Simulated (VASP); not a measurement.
# Si: MP2 energy, by NBANDSHIGH

Si, Fd-3m (no. 227), 2 atoms in the cell. HF, MP2; PAW potentials Si_GW (PBE set).

| NBANDSHIGH | MP2 correlation energy (eV) | Exchange part of the second-order energy (eV) | Total energy in Hartree-Fock (eV) | Total energy in MP2 (eV) | Time (s) |
|---|---|---|---|---|---|
| 8 | -0.656 | 0.597 | -4.158 | -4.814 | 18 |
| 16 | -2.875 | 2.137 | -4.158 | -7.033 | 13 |
| 28 | -3.519 | 2.622 | -4.158 | -7.677 | 17 |
| 44 | -3.972 | 2.914 | -4.158 | -8.130 | 20 |
| 64 | -4.290 | 3.118 | -4.158 | -8.448 | 9.3 |
| 100 | -4.471 | 3.201 | -4.158 | -8.629 | 12 |

Limits: the cutoff lies under the usual one of these potentials, so the numbers hold a basis-set error; the plane-wave cutoff lies under the usual one for these potentials, so absolute numbers hold a basis-set error; the primitive cell is sampled at Gamma alone, so every total energy is off by electronvolts; only differences at like settings carry meaning.

## Input of the first row

INCAR.step1:
```
SYSTEM = Si
  ISMEAR = 0
  SIGMA = 0.001
  EDIFF = 1E-6
  PREC = Accurate
  LASPH = .TRUE.
  LREAL = .FALSE.
  LCHARG = .FALSE.
  ISYM = -1
  ENCUT = 200
  GGA = PE
  LWAVE = .TRUE.
  ALGO = Normal
```

INCAR.step2, as INCAR.step1 but for:
```
- EDIFF = 1E-6
- ALGO = Normal
+ EDIFF = 1E-7
+ LHFCALC = .TRUE.
+ AEXX = 1.0
+ ALDAC = 0.0
+ AGGAC = 0.0
+ HFRCUT = -1
+ PRECFOCK = Fast
+ ALGO = All
```

INCAR.step3, as INCAR.step2 but for:
```
- EDIFF = 1E-7
- ALGO = All
+ EDIFF = 1E-8
+ ALGO = Exact
+ NELM = 1
+ NBANDS = 259
```

INCAR.step4, as INCAR.step3 but for:
```
- EDIFF = 1E-8
- ALGO = Exact
- NELM = 1
- NBANDS = 259
+ ALGO = MP2NO
+ LAPPROX = .TRUE.
+ NBANDS = 264
```

INCAR.step5, as INCAR.step4 but for:
```
- ALGO = MP2NO
- LAPPROX = .TRUE.
- NBANDS = 264
+ ALGO = Subrot
+ NELM = 1
+ NBANDS = 8
+ NBANDSHIGH = 8
```

INCAR.step6, as INCAR.step5 but for:
```
- HFRCUT = -1
- LWAVE = .TRUE.
- ALGO = Subrot
- NELM = 1
+ LWAVE = .FALSE.
+ ALGO = MP2
+ LMAXFOCKAE = 4
```

KPOINTS:
```
k-points
0
Gamma
  1 1 1
```

POSCAR:
```
Si
1.0
    0.0000000000      2.7218511865      2.7218511865
    2.7218511865      0.0000000000      2.7218511865
    2.7218511865      2.7218511865      0.0000000000
Si
2
Direct
    0.5000000000      0.5000000000      0.5000000000
    0.7500000000      0.7500000000      0.7500000000
```

Commands (each step's output is kept before the next begins):
```
cat potpaw_PBE.64/Si_GW/POTCAR > POTCAR
cp INCAR.step1 INCAR
mpirun -np 8 vasp_std > vasp.out
cp INCAR.step2 INCAR
mpirun -np 8 vasp_std > vasp.out
cp INCAR.step3 INCAR
mpirun -np 8 vasp_std > vasp.out
cp INCAR.step4 INCAR
mpirun -np 8 vasp_std > vasp.out
cp WAVECAR.FNO WAVECAR
cp INCAR.step5 INCAR
mpirun -np 8 vasp_std > vasp.out
cp INCAR.step6 INCAR
mpirun -np 8 vasp_std > vasp.out
```

Changes of the last row against the first:
```
(steps 5 and 6)
- NBANDS = 8
- NBANDSHIGH = 8
+ NBANDS = 100
+ NBANDSHIGH = 100
```

VASP 6.6.1 took 18 s on 8 cores (Intel Xeon 6975P-C (Granite Rapids)), a shared host.
